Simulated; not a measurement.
# Be3ZnSe4: rattling a relaxed structure

The cell was found from a structure generator's guess, not taken from experiment.

Theory: DFT PBE, scalar-relativistic, plane waves, PAW. Cutoff 420 eV; k points 6×6×2 on the computed 8-atom cell (Γ-centred); Gaussian smearing, width 0.02 eV; no spin polarisation.

The cell below (8 atoms, space group P-4m2 (No. 115)) is relaxed within its symmetry.

```
CELL_PARAMETERS angstrom
3.74595 0.00000 0.00000
0.00000 3.74595 0.00000
0.00000 0.00000 10.71981
ATOMIC_POSITIONS crystal
Be 0.00000 0.00000 0.76254
Be 0.50000 0.50000 0.00000
Be 0.00000 0.00000 0.23746
Zn 0.50000 0.50000 0.50000
Se 0.50000 0.00000 0.11857
Se 0.00000 0.50000 0.35421
Se 0.50000 0.00000 0.64579
Se 0.00000 0.50000 0.88143
```

For the test it was strained at random (σ = 1.5 % a component), the atoms were moved at random (σ = 0.15 Å), and all was relaxed again on a coarse 4×4×2 mesh (in the run’s order of axes) with 0.10 eV smearing, with no symmetry imposed.

Question: Is the structure stable against such a distortion?

Answer: It returns, within 1 meV/atom of the unmoved cell on that mesh and with the same symmetry when read at 0.1 Å. So it is stable against the distortions that fit this cell and that this random move excites. Modes that don't fit the cell aren't tested.

Wall-clock times with 8 atoms in the input, where recorded: PBE single point, 8.2 s; PBE cell relaxation (2 runs), 69 s to 1.8 min each. They ran on one thread of Arm Neoverse V1. Each time covers all that its run computed. The hosts were shared with other jobs. The program was a development build.
